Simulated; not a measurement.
The elements of this relaxed trial crystal are hidden behind letters.

```
lattice vectors (Å)
   3.4943    0.0000    0.0000
  -1.7471    3.0261    0.0000
   0.0000    0.0000   10.2562
fractional positions
X 0.3333 0.6667 0.2500
X 0.6667 0.3333 0.7500
Z 0.0000 0.0000 0.5000
Z 0.0000 0.0000 0.0000
Q 0.6667 0.3333 0.2500
Q 0.3333 0.6667 0.7500
```

Theory: DFT PBE, scalar-relativistic, plane waves, PAW. Cutoff 420 eV, Γ-centred 12×12×4 mesh (6-atom cell), Gaussian smearing of 0.10 eV, no spin polarisation.

- Space group: P6_3/mmc (No. 194)
- Conventional cell: a = 3.494 Å, c = 10.256 Å
- Volume per atom: 18.08 Å³
- Density: 6.78 g/cm³
- Energy over the elements: −1.30 eV/atom
- Gap on the 12×12×4 mesh of the 6-atom cell: 0 eV (a metal)

Energies are uncorrected and count from the elements' standard states at the same level.

**Question.** X is a d-block element of period 6, Z is a p-block element of period 3 and Q is a p-block element of period 2. Which elements are they?

**Answer.** X = Hf, Z = Al, Q = O, so the formula is HfAlO. Density times volume gives a mean mass of 6.78 × 18.08/1.6605 = 73.8 u per atom, and this set has 73.8 u. Around Hf lie 3 O at 2.02 Å, 6 Al at 3.26 Å and 6 Hf at 3.49 Å; Al is surrounded by 6 Hf at 3.26 Å, 6 O at 3.26 Å and 6 Al at 3.49 Å; around O lie 3 Hf at 2.02 Å and 6 Al at 3.26 Å. Other sets within the hints have nearly the same mass, so mass alone doesn't settle it; this one was computed.

These runs have no spin–orbit coupling, which can matter for Hf. A structure relaxed within its symmetry needn't be a true minimum.

Wall times with 6 atoms in the input, where recorded: PBE single point, 7.4 s; PBE cell relaxation (2 runs), 1.9 to 2.4 min each. They ran on one thread of Arm Neoverse N1. Launch command: `dft run input.yaml --threads 1 --pin off --max-ram 2048MiB --backend cpu --events-out ev --progress --plain --runs-dir out`. The times give a sense of scale, and aren't a controlled comparison. The hosts were shared with other jobs. The program was a development build.
